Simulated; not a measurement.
Wanted: the native input for a run.

```yaml
Task: relaxation of cell and atoms
Functional: PBE
Potentials_or_basis: built-in PAW
Cutoff: "420 eV (not typed: the program's choice for these potentials)"
k_mesh: 5 × 5 × 5
Occupations: fermi-dirac, width 0.05 eV
Spin: collinear spin, ferromagnetic start
Starting_moments: "[4.0, 0.0, 0.0] μB"
Target_pressure: 5 GPa
Target_pressure_GPa: 5
```

MnBr2:

```
Mn Br
1.0
     0.00000    3.34348    3.34348
     3.34348    0.00000    3.34348
     3.34348    3.34348    0.00000
Mn Br
1 2
Direct
  0.00000 0.00000 0.00000
  0.25000 0.25000 0.25000
  0.75000 0.75000 0.75000
```

The cell comes from a database or a generator and needn't be the stable form of this composition.

The input as run:

input.yaml

```yaml
crystal:
  lattice:
    - [0.0, 3.34348178, 3.34348178]
    - [3.34348178, 0.0, 3.34348178]
    - [3.34348178, 3.34348178, 0.0]
  atoms:
    - { symbol: Mn, position: [0.0, 0.0, 0.0], spin: 4.0 }
    - { symbol: Br, position: [0.25, 0.25, 0.25] }
    - { symbol: Br, position: [0.75, 0.75, 0.75] }
hamiltonian:
  xc: pbe
  pseudopotentials: { kind: paw }
magnetization:
  spin_polarized: true
kpoints:
  mp_grid: { grid: [5, 5, 5] }
scf:
  occupations: { method: fermi_dirac, width: 0.05 }
output:
  forces: true
  stress: true
  eigenvalues: true
relax:
  f_tol: 0.01
  max_steps: 40
  cell: { stress_tol: 0.05, p_target: 5.0 }
```

Potentials or basis: built-in PAW.

The run is started by

```console
$ dft run input.yaml --threads 2 --pin off --max-ram 5632MiB --backend cpu --events-out ev --progress --plain --runs-dir out
```

It gave:

```
Relaxed volume                                         : 23.70 Å³/atom
Relaxed cell                                           : a = 4.650 Å, b = 4.650 Å, c = 4.650 Å, α = 60.00°, β = 60.00°, γ = 60.00°
Space group after relaxing (to 0.05 Å)                 : Fm-3m (No. 225)
Energy change on relaxing (the enthalpy is what falls) : +26.7 meV/atom
Ionic steps                                            : 5
Pressure after relaxing                                : 5.0 GPa
Band gap on the k mesh                                 : 1.29 eV, indirect (least direct gap 1.38 eV)
Net moment                                             : 5.00 μB per cell
Absolute moment                                        : 5.00 μB per cell
Site moments                                           : Mn +4.49; Br +0.12 μB
```

Caveat: odd divisions of the mesh miss points on the zone boundary, where band edges often lie, so the gap on the mesh can be too wide; the plane-wave basis is chosen anew once the cell has moved, so the energies of steps on either side of that aren't comparable.

Run time: 8.2 s on 2 threads of Arm Neoverse V1, with other jobs on the host, peak memory 0.33 GiB.
